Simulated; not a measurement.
This Lu3Si2N3 structure is the end of a relaxation. The cell was found from a proposed guess, not taken from experiment.

Level of theory: DFT PBE, scalar-relativistic, plane waves, PAW. Cutoff 420 eV, Γ-centred mesh, Gaussian smearing, no spin polarisation.

```cif
data_structure
_symmetry_space_group_name_H-M 'P 1'
_symmetry_Int_Tables_number 1
_cell_length_a 9.5480
_cell_length_b 9.5480
_cell_length_c 9.5480
_cell_angle_alpha 159.286
_cell_angle_beta 159.286
_cell_angle_gamma 29.458
_cell_volume 108.84
loop_
_atom_site_label
_atom_site_type_symbol
_atom_site_fract_x
_atom_site_fract_y
_atom_site_fract_z
_atom_site_occupancy
Lu1 Lu 0.00000 0.00000 0.00000 1
Lu2 Lu 0.37580 0.37580 0.00000 1
Lu3 Lu 0.62420 0.62420 0.00000 1
Si1 Si 0.22702 0.22702 0.00000 1
Si2 Si 0.77298 0.77298 0.00000 1
N1 N 0.12825 0.12825 0.00000 1
N2 N 0.87175 0.87175 0.00000 1
N3 N 0.50000 0.50000 0.00000 1
```

The zero of energy is the elements' standard structures at the same level (N₂ as a molecule); no fitted shifts are applied.

Question: Find its symmetry and describe it.

Answer: I4/mmm (No. 139). Conventional cell: a = 3.433 Å, c = 18.469 Å. Around Lu on a site of symmetry 4/mmm lie 6 N at 2.37–2.43 Å; Lu on a site of symmetry 4mm has 5 N at 2.29–2.43 Å, 1 Si at 2.75 Å and 4 Si at 3.08 Å; Si is surrounded by 1 N at 1.82 Å, 4 Si at 2.57 Å, 1 Lu at 2.75 Å and 4 Lu at 3.08 Å; around N on a site of symmetry 4mm lie 1 Si at 1.82 Å and 5 Lu at 2.37–2.43 Å; 1 more site not described.

Question: How far does it lie from the elements in energy?

Answer: −1.13 eV/atom. It lies below the elements, which doesn't yet make it stable against other compounds or structures.

Question: Is it a metal?

Answer: Yes, bands cross the Fermi level on the 12×12×12 mesh.

The last run used a 12×12×12 mesh for its 8-atom cell and Gaussian smearing of 0.10 eV. A later test with randomly moved atoms came back to the same energy, though modes that don't fit the test's cell weren't probed.

Time and hardware: of two of the runs behind this (PBE cell relaxation; inputs of 8 atoms), the shorter took 88 s of wall time and the longer 3.1 min, on one thread of Intel Xeon 6975P-C (Granite Rapids). Launch command: `dft run input.yaml --threads 1 --pin off --max-ram 2560MiB --backend cpu --events-out ev --progress --plain --runs-dir out`. The hosts were shared with other jobs. The program was a development build.
